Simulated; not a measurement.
# Two states of NiCl3

```
Ni Cl
1.0
    -0.01061   -3.40979    5.03891
     2.76040   -2.02610   -5.06384
     3.86729    2.01921    5.04507
Ni Cl
2 6
Direct
  0.97524 0.98979 0.03168
  0.48337 0.48243 0.48028
  0.44449 0.87760 0.70626
  0.08892 0.25704 0.72183
  0.76129 0.58275 0.73054
  0.58839 0.09327 0.26496
  0.96424 0.77368 0.24692
  0.23726 0.40973 0.22866
```

The numbers come from plane-wave PAW DFT: PBE, 420 eV, 4×4×3 (shifted by 0, 0.5, 0 steps) k points, fermi-dirac occupations (width 0.1 eV). Nothing was relaxed.

State A: Ni1 up, Ni2 down (collinear spin). State B: Ni1 up, Ni2 up (collinear spin).

Q: Which state is lower, and how do they differ?

A: State A is lower by 2.0 meV an atom at zero smearing; in free energy at this smearing B lies +4.8 meV an atom from A. So small a gap isn't resolved on this mesh where a state is a metal.

```tsv
state	free energy (meV/atom)	largest moment in a small sphere (μB)	net moment (μB/cell)	gap on mesh (eV)	pressure (GPa)	largest force (eV/Å)
A	0.0	1.38	1.09	metal	-4.8	1.07
B	4.8	1.32	3.55	metal	-4.8	1.08
```

Origin: a cell with some sites substituted, so it need not be a known compound. Caveats: semilocal functionals often miss the gap of such magnets; the k mesh is coarse if the cell is a metal.

Timing: of two timed runs behind this (inputs of 8 atoms), the shorter took 2.1 min of wall time and the longer 2.7 min, on one thread of Arm Neoverse N1. Launch command: `dft run input.yaml --threads 1 --pin off --max-ram 2560MiB --backend cpu --events-out ev --progress --plain --runs-dir out`. The hosts were shared with other jobs. The program was a development build.
